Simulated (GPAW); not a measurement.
# NbW (P-6m2) in GPAW: a series of runs

One crystal, NbW, is run at these levels: LDA, AM05, PBEsol; tasks: optical spectrum.

All numbers are computed with GPAW 26.7.0; they aren't measurements. Logs are shortened: lines on timing, memory, paths and dates and some standing lists are left out, and cuts for length are marked. The log counts tension as positive stress, the text compression.

## (1) The crystal as given

The structure is hexagonal, space group P-6m2 (No. 187). Conventional cell: a = 2.801 Å, b = 2.801 Å, c = 3.993 Å, α = 90.00°, β = 90.00°, γ = 120.00°. Around Nb (site symmetry -6m2) lie 6 W at 2.57 Å and 6 Nb at 2.80 Å. W (site symmetry -6m2) is surrounded by 6 Nb at 2.57 Å and 6 W at 2.80 Å.

The cell was built by a generator and needn't be a form met in nature.

## (2) Optical spectrum, LDA

The input, run.py:

```python
from ase import Atoms
from ase.dft.bandgap import bandgap
from ase.io import write
from gpaw import GPAW, PW
from gpaw.response.df import DielectricFunction

atoms = Atoms(['Nb', 'W'],
              cell=[[2.8006503063, 0.0, 0.0],
                    [-1.4003251532, 2.4254343124, 0.0],
                    [0.0, 0.0, 3.9932808]],
              scaled_positions=[[0.33333333, 0.66666667, 0.0],
                                [0.6666666633, 0.3333333367, 0.5]],
              pbc=True)

calc = GPAW(mode=PW(500),
            xc='LDA',
            kpts={'size': (9, 9, 6), 'gamma': True},
            occupations={'name': 'fermi-dirac', 'width': 0.05},
            nbands=26,
            convergence={'density': 1e-06},
            maxiter=150,
            txt='gpaw.txt')
atoms.calc = calc
energy = atoms.get_potential_energy()
calc.write('gs.gpw')
write('result.traj', atoms)
print(f'Energy: {energy:.6f} eV')
print('Fermi level:', round(calc.get_fermi_level(), 4), 'eV')
print(f'Gap: {bandgap(calc)[0]:.4f} eV, direct: {bandgap(calc, direct=True)[0]:.4f} eV')

dense = calc.fixed_density(kpts={'size': (21, 21, 13), 'gamma': True},
                           nbands=40, convergence={'bands': 34, 'eigenstates': 1e-7},
                           update_fermi_level=True, txt='dense.txt')
dense.write('dense.gpw', mode='all')

df = DielectricFunction('dense.gpw', frequencies={'type': 'nonlinear', 'domega0': 0.05, 'omega2': 10},
                        eta=0.1, ecut=50, nbands=34, rate='eta', txt='df.txt')
for direction in ['x', 'z']:
    df.get_dielectric_function(xc='RPA', direction=direction, filename=f'df_{direction}.csv')
```

Potentials or basis: the program's PAW data sets (release 1.2.1) made for this functional, pw.

Command:

```bash
> OMP_NUM_THREADS=1 python run.py
```

gpaw.txt:

```text
__  _  _
 | _ |_)|_||  |
 |__||  | ||/\| - 26.7.0

Input parameters:
  mode=PW(ecut=500.0),
  convergence={'density': 1e-06},
  kpts=MonkhorstPack(size=(9, 9, 6), gamma=True),
  maxiter=150,
  nbands=26,
  occupations=Occupations(name='fermi-dirac', width=0.05),
  xc=XC(name='LDA')

Diagonalizing LCAO Hamiltonian
Converting LCAO to pw mode

          W

        Nb

Atoms  # Å, Bohr magnetons
|   | symbol |         x |        y |        z |    initial magnetic moments |
|---|--------|-----------|----------|----------|-----------------------------|
| 0 |     Nb | -0.000000 | 1.616956 | 0.000000 | ( 0.0000,  0.0000,  0.0000) |
| 1 |      W |  1.400325 | 0.808478 | 1.996640 | ( 0.0000,  0.0000,  0.0000) |

Unit cell  # Å
| periodic |         x |        y |        z |  lengths |     angles |
|----------|-----------|----------|----------|----------|------------|
|      yes |  2.800650 | 0.000000 | 0.000000 | 2.800650 |  90.000000 |
|      yes | -1.400325 | 2.425434 | 0.000000 | 2.800650 |  90.000000 |
|      yes |  0.000000 | 0.000000 | 3.993281 | 3.993281 | 120.000000 |

Number of symmetries: 12
Symmetry operations  # r_c * U_cc + t_c -> r_c
|    | kind |            matrix            |
|----|------|------------------------------|
|  0 |  σ   |  1, 1, 0,  0,-1, 0,  0, 0, 1 |
|  1 |  C2  |  1, 1, 0,  0,-1, 0,  0, 0,-1 |
|  2 |  E   |  1, 0, 0,  0, 1, 0,  0, 0, 1 |
|  3 |  σ   |  1, 0, 0,  0, 1, 0,  0, 0,-1 |
|  4 |  C3  |  0, 1, 0, -1,-1, 0,  0, 0, 1 |
|  5 |  S3  |  0, 1, 0, -1,-1, 0,  0, 0,-1 |
|  6 |  σ   |  0,-1, 0, -1, 0, 0,  0, 0, 1 |
|  7 |  C2  |  0,-1, 0, -1, 0, 0,  0, 0,-1 |
|  8 |  σ   | -1, 0, 0,  1, 1, 0,  0, 0, 1 |
|  9 |  C2  | -1, 0, 0,  1, 1, 0,  0, 0,-1 |
| 10 |  C3  | -1,-1, 0,  1, 0, 0,  0, 0, 1 |
| 11 |  S3  | -1,-1, 0,  1, 0, 0,  0, 0,-1 |

BZ-sampling:
  Number of BZ points: 486
  Number of IBZ points: 48

  Monkhorst-Pack size: [9, 9, 6]
  Monkhorst-Pack shift: [0.0, 0.0, 0.08333333333333333]

K-points  # in reciprocal-cell coordinates
|     |                                coordinates |     weight |
|-----|--------------------------------------------|------------|
|   0 | (  0.00000000,   0.00000000,   0.00000000) | 0.00205761 |
|   1 | (  0.00000000,   0.00000000,   0.16666667) | 0.00411523 |
|   2 | (  0.00000000,   0.00000000,   0.33333333) | 0.00411523 |
|   3 | (  0.00000000,   0.00000000,   0.50000000) | 0.00205761 |
|   4 | (  0.11111111,   0.00000000,   0.00000000) | 0.01234568 |
|   5 | (  0.11111111,   0.00000000,   0.16666667) | 0.02469136 |
|   6 | (  0.11111111,   0.00000000,   0.33333333) | 0.02469136 |
|   7 | (  0.11111111,   0.00000000,   0.50000000) | 0.01234568 |
|   8 | (  0.22222222,  -0.11111111,   0.00000000) | 0.01234568 |
|   9 | (  0.22222222,  -0.11111111,   0.16666667) | 0.02469136 |
| ... |                                            |            |
|  47 | (  0.44444444,   0.44444444,   0.50000000) | 0.01234568 |

Plane wave coefficients: 701
Cutoff: 500.0 eV

Spin-components: 1 (collinear spins)
Bands:           26
Projectors:      12
Spin-degeneracy: 2
Datatype:        complex128

Parallelization:
  kpt:    1
  domain: 1
  band:   1

Density:
  Valence electrons: 27.0
  Components: 1
  Grid points: [15 15 21]
  Charge: 0.0  # |e|

Potential:
  Grid points: [15 15 21]

species:
  Nb:
    name:    Niobium
    Z:       41.0
    valence: 13
    core:    28
    charge:  0.0  # [|e|]
    compensation charges:
      type: gauss
      rc: 0.40  # [Å]
      lmax: 2
    cutoffs:
      filter: 2.35  # [Å]
      core: 1.51  # [Å]
    projectors
    | kind |    occ | energy [eV] | rcut [Å] |
    |------|--------|-------------|----------|
    |   4s |  2.000 |     -58.430 |    1.323 |
    |   5s |  1.000 |      -4.193 |    1.323 |
    |   4p |  6.000 |     -34.616 |    1.323 |
    |   5p |  0.000 |      -1.221 |    1.323 |
    |   4d |  4.000 |      -3.208 |    1.244 |
    |    d |        |      24.003 |    1.244 |

    Using partial waves for Nb as LCAO basis

  W:
    name:    Tungsten
    Z:       74.0
    valence: 14
    core:    60
    charge:  0.0  # [|e|]
    compensation charges:
      type: gauss
      rc: 0.40  # [Å]
      lmax: 2
    cutoffs:
      filter: 2.36  # [Å]
      core: 3.02  # [Å]
    projectors
    | kind |    occ | energy [eV] | rcut [Å] |
    |------|--------|-------------|----------|
    |   5s |  2.000 |     -79.053 |    1.344 |
    |   6s |  2.000 |      -5.886 |    1.344 |
    |   5p |  6.000 |     -43.417 |    1.355 |
    |   6p |  0.000 |      -1.469 |    1.355 |
    |   5d |  4.000 |      -4.693 |    1.228 |
    |    d |        |      22.518 |    1.228 |

    Using partial waves for W as LCAO basis

Reference energy: -542311.636272  # eV

eigensolver:
  PPCG
  Converge bands: occupied
  niter=2

density mixing:
  MSR1-Mixer
  Pratt-step length: 0.05
  Maximum mixing coefficient: 0.75
  Old densities: 10
  SVD Regularization: 0.005
  Good broyden scale: 1.0
  Trust region scale: 1.0
  Backstep threshold: 4.0
  History deletion threshold: 6.0
  Fourier metric: weight=20.0, sigma=0.015

occupation numbers:
  Fermi-Dirac:
    width: 0.0500  # eV

poisson solver:
  ecut: 4000.0  # eV

xc functional:
  name: None

convergence criteria:
- Maximum integral of absolute [dens]ity change: 1e-06 electrons / valence electron
- Maximum [total energy] change in last 3 cyles: 0.0005 eV / valence electron
- Maximum integral of absolute [eigenst]ate change: 4e-08 eV^2 / valence electron
maximum number of iterations: 150

SCF iterations
|iter     | |      energy | eigst |  dens |
|---------|-|-------------|-------|-------|
|iter:   1| |  -23.111465 | +0.13 |       |
|iter:   2| |  -22.806111 | -2.22 | -1.17 |
|iter:   3| |  -22.199565 | -2.08 | -1.24 |
|iter:   4| |  -22.088718 | -2.43 | -1.60 |
|iter:   5| |  -22.088307 | -4.09 | -2.22 |
|iter:   6| |  -22.088782c| -4.70 | -2.53 |
|iter:   7| |  -22.088789c| -5.92 | -3.31 |
|iter:   8| |  -22.088794c| -7.16 | -3.92 |
|iter:   9| |  -22.088794c| -8.67c| -4.62 |
|iter:  10| |  -22.088794c| -9.06c| -5.40 |
|iter:  11| |  -22.088794c| -9.93c| -6.09c|

Converged in 11 steps
Energy contributions relative to reference atoms: (reference = -542311.636272)

Energy contributions:
  Kinetic:          58.189496
  Coulomb:         -51.549442
  Zero:             -0.323157
  External:          0.000000
  Xc:              -28.399534
  Entropy:          -0.012314
  Spinorbit:         0.000000
  ----------------------------
  Free energy:     -22.094951
  Extrapolated:    -22.088794

dipole moment: (0.271812, -0.156927, -14.579829)  # |e|*Ang

Fermi level: 16.335
Eigenvalues  # (at kpt = [0.000, 0.000, 0.000])
| band index |      eig [eV] | occ [0-2] |
|------------|---------------|-----------|
|          0 |       -56.616 |     2.000 |
|        ... |               |           |
|          4 |       -20.737 |     2.000 |
|          5 |       -13.733 |     2.000 |
|          6 |       -13.131 |     2.000 |
|          7 |       -13.131 |     2.000 |
|          8 |         7.855 |     2.000 |
|          9 |        10.364 |     2.000 |
[... 8 lines left out ...]
|         18 |        21.682 |     0.000 |
|         19 |        21.682 |     0.000 |
|        ... |               |           |
|         25 |        40.098 |     0.000 |

No gap
No difference between direct/indirect transitions
# Writing to gs.gpw (mode='')
```

Run time: 3.1 min. Hardware: 1 thread of Arm Neoverse V2, shared host; peak memory 0.53 GiB.

Results:

```
Free energy            : -22.0950 eV
Band gap on the k mesh : none (metal or under the smearing width)
```

Dielectric function (mean over the directions given):
```tsv
energy (eV)	real part	imaginary part
0.41	-147.41	180.41
1.26	-9.68	65.90
2.30	-3.53	37.74
3.30	-14.09	21.24
4.30	-6.46	13.91
5.31	-6.23	14.06
6.31	-6.19	9.92
7.12	-7.05	7.03
8.16	-5.21	4.30
9.18	-4.09	3.32
10.16	-3.14	2.69
11.20	-2.00	1.82
12.19	-1.33	1.45
13.00	-0.47	1.40
14.10	-0.22	2.24
15.13	-0.62	2.41
16.21	-0.75	1.78
17.36	-0.77	2.06
18.58	-0.95	1.34
19.87	-0.60	1.07
```

Caveat: the intraband term hangs on this k mesh; the long-wavelength limit can be off by several per cent where d states take part; independent-particle spectra lack excitons. Spin-orbit coupling is left out, which matters for the levels of W.

(Part 1 of 2 ends here.)
